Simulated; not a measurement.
Energy ranking of Si2Sb2Te structures

Theory: DFT PBE, scalar-relativistic, plane waves, PAW. Settings: cutoff 420 eV, Γ-centred meshes spaced at most about 0.3 Å⁻¹, and about 0.25 Å⁻¹ or finer for metals (2π included), Gaussian smearing. No spin polarisation.

Formation energies are uncorrected and refer to the elements' standard structures at the same level.

Temperature and zero-point effects are left out. Only the structures computed here compete, so a lower one can exist. For metals, differences of a few meV/atom aren't resolved. Spin–orbit coupling, which can matter for Sb and Te, is left out. Kohn–Sham gaps at this level usually fall short of measured ones. The missing spin–orbit coupling can work the other way here. The reference form of Te is held partly by dispersion forces, which this level lacks.

Invented guesses were relaxed alike, and ends that match in structure were merged. ΔE counts from the first row. Coordination counts all near atoms (for each partner element, those within 1.25 times its shortest distance or 1.15 times the sum of covalent radii, where it is the nearest in units of that sum or under 1.3). The ends were matched against large subsets of the Crystallography Open Database and the Materials Project, so a missing match doesn't prove that a structure is unreported.

```
#                         reached from  type and space group  atoms  Å³/atom      coordination  ΔE (meV/atom)  gap on mesh (eV)  in databases
1  a cell proposed by chemical analogy       Cmc2_1 (No. 36)     10     30.6  Si 4, Sb 3, Te 2              0              0.00      no match
2  a cell proposed by chemical analogy         Imm2 (No. 44)      5     30.6  Si 4, Sb 3, Te 2              4              0.12      no match
3  a cell proposed by chemical analogy        R-3m (No. 166)      5     24.4  Si 6, Sb 6, Te 6             84              0.00      no match
4                 BaNi2As2 type (C2/m)         C2/m (No. 12)      5     25.9  Si 5, Sb 5, Te 4             87              0.00      no match
5                 Bi2TeSe2 type (R-3m)        R-3m (No. 166)      5     24.1  Si 6, Sb 6, Te 6             89              0.00      no match
6                          random cell         Cmmm (No. 65)     10     30.6  Si 4, Sb 5, Te 4            127              0.00      no match
```

The first two are tied within the noise. The first: Space group Cmc2_1 (No. 36), orthorhombic, a = 12.300 Å, b = 7.244 Å, c = 6.865 Å. Si is surrounded by 1 Te at 2.57 Å and 3 Sb at 2.63–2.66 Å; Sb is surrounded by 3 Si at 2.63–2.66 Å; Te has 2 Si at 2.57 Å. Its energy over the elements is +0.13 eV/atom. The separate elements lie lower, so it is unstable against them. An observed structure of this formula, if there is one, may be missing.

```cif
data_structure
_symmetry_space_group_name_H-M 'P 1'
_symmetry_Int_Tables_number 1
_cell_length_a 7.1371
_cell_length_b 7.1371
_cell_length_c 6.8653
_cell_angle_alpha 90.000
_cell_angle_beta 90.000
_cell_angle_gamma 60.992
_cell_volume 305.83
loop_
_atom_site_label
_atom_site_type_symbol
_atom_site_fract_x
_atom_site_fract_y
_atom_site_fract_z
_atom_site_occupancy
Si1 Si 0.68094 0.98076 0.71282 1
Si2 Si 0.01924 0.31906 0.71282 1
Si3 Si 0.98076 0.68094 0.21282 1
Si4 Si 0.31906 0.01924 0.21282 1
Sb1 Sb 0.04484 0.65691 0.83055 1
Sb2 Sb 0.34309 0.95516 0.83055 1
Sb3 Sb 0.95516 0.34309 0.33055 1
Sb4 Sb 0.65691 0.04484 0.33055 1
Te1 Te 0.68755 0.31245 0.85167 1
Te2 Te 0.31245 0.68755 0.35167 1
```

The second: Space group Imm2 (No. 44), orthorhombic, a = 4.113 Å, b = 12.324 Å, c = 6.043 Å. Si is surrounded by 1 Te at 2.56 Å and 3 Sb at 2.63–2.64 Å; Sb has 3 Si at 2.63–2.64 Å; around Te lie 2 Si at 2.56 Å. Counting all near atoms, the first and the second both have Si 4, Sb 3, Te 2. Cells relaxed within their symmetry can be saddle points.

```cif
data_structure
_symmetry_space_group_name_H-M 'P 1'
_symmetry_Int_Tables_number 1
_cell_length_a 7.1646
_cell_length_b 7.1646
_cell_length_c 7.1646
_cell_angle_alpha 146.638
_cell_angle_beta 61.346
_cell_angle_gamma 130.114
_cell_volume 153.16
loop_
_atom_site_label
_atom_site_type_symbol
_atom_site_fract_x
_atom_site_fract_y
_atom_site_fract_z
_atom_site_occupancy
Si1 Si 0.67761 0.00928 0.66833 1
Si2 Si 0.34095 0.00928 0.33167 1
Sb1 Sb 0.08724 0.23695 0.85028 1
Sb2 Sb 0.38667 0.23695 0.14972 1
Te1 Te 0.75754 0.25754 0.50000 1
```
